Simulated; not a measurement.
# Pt: one run, from forces to fields

Aim: for Pt, derived from a known structure by exchanging atoms, find gap or metal, charges, bonding, and the stress on the cell. The atoms and the cell stay fixed.

Computed, not measured: unnamed code, DFT, r2SCAN, no spin polarisation, plane waves, PAW.

## Step 1: The system as given

Cell: a = 2.789 Å, b = 2.738 Å, c = 2.671 Å, α = 59.09°, β = 59.74°, γ = 60.38°. Nearest neighbours (Å): Pt1: 12 Pt at 2.67 to 2.79.

The coordinates stand in the input below.

Its first density is an earlier solution for the same cell, read from a checkpoint.

## Step 2: Self-consistent run

input.yaml reads:

```yaml
crystal:
  lattice:
    - [-0.03204, 1.969046, 1.974499]
    - [1.934055, 0.00422, 1.93824]
    - [1.888939, 1.88767, 0.049336]
  atoms:
    - { symbol: Pt, position: [0.847584, 0.178922, 0.873362] }
kpoints:
  mp_grid: { grid: [8, 8, 8], shift: [0.0, 0.5, 0.5] }
magnetization:
  spin_polarized: false
scf:
  occupations: { method: fermi_dirac }
  lower_state_search: "off"
  max_iter: 200
hamiltonian:
  pseudopotentials: { kind: paw }
  xc: r2scan
basis:
  ecutwfc: 500
  fft_grid_basis: typed
output:
  forces: true
  stress: true
  eigenvalues: true
  bader: true
  populations: true
  elf: true
  write_potential: true
  volumetric_format: npy
  dos:
    e_range: [-12, 8]
    de: 0.05
    projected: { site_lists: { Pt: [Pt] } }
checkpoint:
  read: saved_state
```

The program printed, cut to the lines that bear on the results:

```text
Warning: RAYON_NUM_THREADS=2 ignored (pool sized by the plan → 2); use --threads N
[...]
Pseudopotentials: kind: paw
Pseudopotential: Pt, paw, valence charge 18, recommended cutoff 500 eV (meta_gga), Pt.paw
Functional definition: r2SCAN
[...]
Crystal: 1 atoms, lattice volume = 14.331 Å³
Basis set: ecut = 500 eV, 343 PW (Γ), exchange–correlation on 96×80×80 points (64 copies of the dense FFT grid, shifted against one another)
Bands: 13, of which v1, the nominal top of the filled ones, is band 9 counted from 1 (8 counted from 0)
Symmetry: 2 space group operations
Space group: P-1 (ITA 2), of the structure as read, at distance tolerance 2.4e-5 Å
k-points: 256 of 512
[...]
SCF iter   1: F=-12536.741924 eV  HF=-12536.731767 eV  |F-HF|=1.02e-2  |Δ(HF+E_count)|=         —  Δρ=2.26e-3  dr2=1.01e-4  dr2_τ=3.52e-3  ethr=6.26e-7  ⟨swp⟩=2.4  Hψ=27976  notcnv=0
[...]
SCF iter   4: F=-12536.742359 eV  HF=-12536.742359 eV  |F-HF|=3.51e-7  |Δ(HF+E_count)|=   6.54e-5  Δρ=3.93e-5  dr2=3.97e-8  dr2_τ=7.43e-8  ethr=5.56e-10  ⟨swp⟩=7.1  Hψ=24308  notcnv=0
[...]
SCF converged after 4 iterations
Free energy (F): -12536.742359 eV
[...]
E sigma→0 (E₀):  -12536.720981 eV
Entropy (-TS):   -0.042758 eV (-42.758 meV/atom)
Fermi energy:    24.788528 eV
[...]
--- Forces (eV/Å), atoms counted from 1 ---
  atom   1  Pt     0.00000000     0.00000000     0.00000000
[...]
--- Stress (GPa, compression-positive) ---
       18.247235       4.239544      -0.602970
        4.239550      25.413414      -5.496903
       -0.602969      -5.496907      23.390140
  P = ⅓ Tr σ = 22.3503 GPa (223.503 kbar)
--- Band table (eV; the first three rows and the last of 256) ---
  k-point 0: bands = ["-75.9907", "-29.3799", "-29.3330", "-29.3104", "13.9190", "20.1483", "20.3615", "20.9919", "22.7344", "22.9844", "40.2695", "44.4353", "45.0306"]
[...]
--- Löwdin populations: 1 site ---
  site symbol       q [e]
     0     Pt     17.8588
  spilling = 0.007844 (of n_electrons = 18.000000)
--- Bader charges: 1 site ---
  site symbol  charge [e]  shift [e]
     0     Pt      0.0000     0.0000
  estimated error of the sums over rays = 1.5e-6 e
```

It took 11 s on 2 threads of an Arm CPU, shared host; peak memory 0.38 GiB.

## Step 3: How far from equilibrium

Diagonalising the stress gives 15.70, 20.29, 31.06 GPa, so P = 22.35 GPa (positive in compression).

## Step 4: Density of states

Counts of states in windows (eV from the Fermi level; tetrahedra), total and projected:

| from | to | total | Pt s | Pt d |
| --- | --- | --- | --- | --- |
| -4.5 | -4.0 | 0.92 | 0.05 | 0.84 |
| -4.0 | -3.5 | 0.69 | 0.04 | 0.62 |
| -3.5 | -3.0 | 0.62 | 0.03 | 0.57 |
| -3.0 | -2.5 | 0.60 | 0.02 | 0.56 |
| -2.5 | -2.0 | 0.69 | 0.02 | 0.65 |
| -2.0 | -1.5 | 0.54 | 0.02 | 0.51 |
| -1.5 | -1.0 | 0.49 | 0.01 | 0.47 |
| -1.0 | -0.5 | 0.53 | 0.01 | 0.51 |
| -0.5 | 0.0 | 0.78 | 0.02 | 0.76 |
| 0.0 | 0.5 | 0.47 | 0.02 | 0.44 |
| 0.5 | 1.0 | 0.14 | 0.03 | 0.10 |
| 1.0 | 1.5 | 0.13 | 0.04 | 0.08 |
| 1.5 | 2.0 | 0.13 | 0.04 | 0.06 |
| 2.0 | 2.5 | 0.13 | 0.05 | 0.05 |
| 2.5 | 3.0 | 0.14 | 0.05 | 0.04 |
| 3.0 | 3.5 | 0.13 | 0.05 | 0.04 |

## Step 5: Atomic charges

By element, from the tables in the log (a charge is positive for electrons lost): Löwdin charges also hold the electrons that the projection spills.

| element | atoms | Bader charge (e) | Bader volume (Å³) | Löwdin charge (e) |
| --- | --- | --- | --- | --- |
| Pt | 1 | 0.00 | 14.3 | +0.14 |

The Löwdin projection spills 0.8 % of the electrons and depends on the orbitals chosen; where it disagrees with Bader's partition, neither is an observable.

## Step 6: Fields in real space

Maps in the plane spanned by b and c at height 0.848 along a (axes of the input's cell), one cell: b runs left to right (8 points from zero), c bottom to top (8 points), 59° apart. Near the nuclei they are pseudo-fields.

Valence density. Ten steps from '0' (0.32 e/Å³) to '9' (11.50 e/Å³), finer at the low end (step k begins (100^(k/10) - 1)/99 of the way up):
```
89985125
79996203
36886300
02454200
21122112
54200124
88630036
99962037
```

ELF. Ten even steps from '0' (0.25) to '9' (0.68):
```
99993004
69995000
05885000
00232000
01000000
32000002
88400005
99950006
```

Atoms within 0.2 Å of the plane, in fractions of b and c: Pt at (0.18, 0.87).

Along short contacts, where the density is least:

| contact | length (Å) | minimum at (fraction) | density (e/Å³) | ELF |
| --- | --- | --- | --- | --- |
| Pt1–Pt1 | 2.668 | 0.50 | 0.456 | 0.29 |

## Step 7: Summary of results

| quantity | value |
| --- | --- |
| largest force | 0.000 eV/Å |
| pressure | 22.4 GPa |
| character | metal |
| density of states, mean within 0.25 eV of the Fermi level | 1.4 per eV per cell |

In words: It is a metal; within 0.25 eV of the Fermi level the density of states averages 1.4 per eV per cell, mostly Pt d (95 %). The pressure of 22.4 GPa says the cell is too small, and unequal principal stresses would change its shape.

Caveats: many states at the Fermi level without spin polarisation, so a magnetic state may lie lower; the k mesh is coarse for a cell without a gap.
